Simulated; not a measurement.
Theory: DFT PBE, scalar-relativistic, plane waves, PAW, and for the lanthanide a 4f-in-core norm-conserving potential. Settings: cutoff 690 eV, Γ-centred meshes spaced at most about 0.3 Å⁻¹, and about 0.25 Å⁻¹ or finer for metals (2π included), Gaussian smearing. No spin polarisation.

All energies are static (0 K, no zero-point motion).

Compare these two cells of SmHg3O, each relaxed at this level.

A.

```cif
data_structure
_symmetry_space_group_name_H-M 'P4/mmm'
_symmetry_Int_Tables_number 123
_cell_length_a 4.3458
_cell_length_b 4.3458
_cell_length_c 9.3876
_cell_angle_alpha 90.000
_cell_angle_beta 90.000
_cell_angle_gamma 90.000
_cell_volume 177.30
loop_
_atom_site_label
_atom_site_type_symbol
_atom_site_symmetry_multiplicity
_atom_site_Wyckoff_symbol
_atom_site_fract_x
_atom_site_fract_y
_atom_site_fract_z
_atom_site_occupancy
Sm1 Sm 1 d 0.50000 0.50000 0.50000 1
Hg1 Hg 1 b 0.00000 0.00000 0.50000 1
Hg2 Hg 2 g 0.00000 0.00000 0.21428 1
O1 O 1 a 0.00000 0.00000 0.00000 1
```

B.

```cif
data_structure
_symmetry_space_group_name_H-M 'P6mm'
_symmetry_Int_Tables_number 183
_cell_length_a 5.1588
_cell_length_b 5.1588
_cell_length_c 7.3986
_cell_angle_alpha 90.000
_cell_angle_beta 90.000
_cell_angle_gamma 120.000
_cell_volume 170.52
loop_
_atom_site_label
_atom_site_type_symbol
_atom_site_symmetry_multiplicity
_atom_site_Wyckoff_symbol
_atom_site_fract_x
_atom_site_fract_y
_atom_site_fract_z
_atom_site_occupancy
Sm1 Sm 1 a 0.00000 0.00000 0.10561 1
Hg1 Hg 1 a 0.00000 0.00000 0.54162 1
Hg2 Hg 2 b 0.33333 0.66667 0.29250 1
O1 O 1 a 0.00000 0.00000 0.83811 1
```

Question: Which form is favoured at zero pressure, and by what margin per atom?

Answer: B is lower, by 0.77 eV/atom. A has space group P4/mmm (No. 123), 35.5 Å³/atom and no gap on its mesh; B has space group P6mm (No. 183), 34.1 Å³/atom and no gap. Counting Hg or Sm atoms around O (for each partner element, those within 1.25 times its shortest distance or 1.15 times the sum of covalent radii, where it is the nearest in units of that sum or under 1.3; a plus sign parts groups by distance over the sum of covalent radii), A has O 2 and B has O 1+1. The denser one is the lower, and pressure would at first widen the difference. Both come from invented guesses.

Spin–orbit coupling, which can matter for Hg, is left out. Cells relaxed within their symmetry can be saddle points.

The lanthanide is trivalent by construction, without f bands, f moments or other valences.
